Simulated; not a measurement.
**LuZn: F interstitial**

Level of theory: PBEsol, no spin polarisation, scalar-relativistic; plane waves to 420 eV (PAW set soft_2), k-mesh 3×3×3.

The relaxed host crystal (no gap at this level of theory):

```
Lu Zn
1.0
     3.43331    0.00000    0.00000
     0.00000    3.43331    0.00000
     0.00000    0.00000    3.43331
Lu Zn
1 1
Direct
  0.00000 0.00000 0.00000
  0.50000 0.50000 0.50000
```

Supercell of 32 atoms, rows of the matrix [[2,0,-2],[2,-2,0],[0,-2,-2]] times the cell vectors; F interstitial at (0.000, 0.250, 0.500) in fractions of the cell above. Atoms are relaxed at the host's cell, from a start shaken by 0.05 Å near the defect.

Question: How does the lattice relax around the defect?

Answer: Nearest atoms to the added F: relaxed Zn 2.23 Å, Zn 2.23 Å, Lu 2.39 Å, Lu 2.39 Å, Lu 2.39 Å, Lu 2.40 Å.

The largest move of an atom from its ideal place is 0.9 Å, so the cell rearranged and didn't merely relax.

```csv
charge,gap of the cell on the mesh (eV)
0,0.00
```

Formation energy of the neutral defect: -3.27 eV, taking atoms from and to the elements' standard states (no corrections for gases), so it belongs to those chemical potentials alone.

A negative value doesn't mean that the atoms enter by themselves: with the elements as reservoirs, compounds of them would form first.

Caveats: small supercell, so energies and levels can be off by tenths of an eV; one random start near the defect, so other minima are possible.

Wall time of the runs, where recorded: PBEsol cell relaxation (2 atoms), 4 s; PBEsol single point (32 atoms), 23 s; PBEsol relaxation (33 atoms), 31 min. They ran on 8 threads of Arm Neoverse V1. Launch command: `dft run input.yaml --threads 8 --pin off --max-ram 14336MiB --backend cpu --events-out ev --progress --plain --runs-dir out`. Each time covers all that its run computed. The machines were shared with other jobs. The program was a development build.
